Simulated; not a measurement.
These are results of an electronic-structure code, DFT PBE, scalar-relativistic, plane waves, PAW, and for the lanthanide a 4f-in-core norm-conserving potential, not measurements. Several structures of TmF were relaxed, and the powder pattern of one of them was computed from 10° to 70° in 2θ (λ = 1.5406 Å; lines under 1 % are left out).

Cu Kα1 powder pattern (kinematic, no thermal factors).
2θ (°) (relative intensity): 30.15 (100), 34.96 (83), 50.27 (59), 59.74 (47), 62.69 (20)

Task: Which structure gives it?
1.

```
Tm F
1.0
     0.00000    2.56466    2.56466
     2.56466    0.00000    2.56466
     2.56466    2.56466    0.00000
Tm F
1 1
Direct
  0.50000 0.50000 0.50000
  0.00000 0.00000 0.00000
```

2.

```
Tm F
1.0
     3.25101    0.00000    0.00000
    -1.62550    2.81545    0.00000
     0.00000    0.00000    3.84738
Tm F
1 1
Cartesian
  1.6255 0.9385 0.0000
  0.0000 0.0000 1.9237
```

3.

```
Tm F
1.0
     0.00000    2.70521    2.70521
     2.70521    0.00000    2.70521
     2.70521    2.70521    0.00000
Tm F
1 1
Cartesian
  0.0000 0.0000 0.0000
  1.3526 1.3526 1.3526
```

4.

```
Tm F
1.0
     3.43561    0.00000    0.00000
     0.00000    3.43561    0.00000
     0.00000    0.00000    4.23633
Tm F
1 1
Direct
  0.50000 0.50000 0.50000
  0.50000 0.50000 0.00000
```

Result: 1. Its strongest line, at 2θ = 30.15°, has d = λ/(2 sin θ) = 2.961 Å and is the (1 1 1) reflection of the conventional Fm-3m cell with a = 5.129 Å. The others have their strongest lines at 39.6° (2); 28.6° (3); 25.9° (4).

The cells needn't be stable.

The lanthanide is trivalent by construction, without f bands, f moments or other valences.
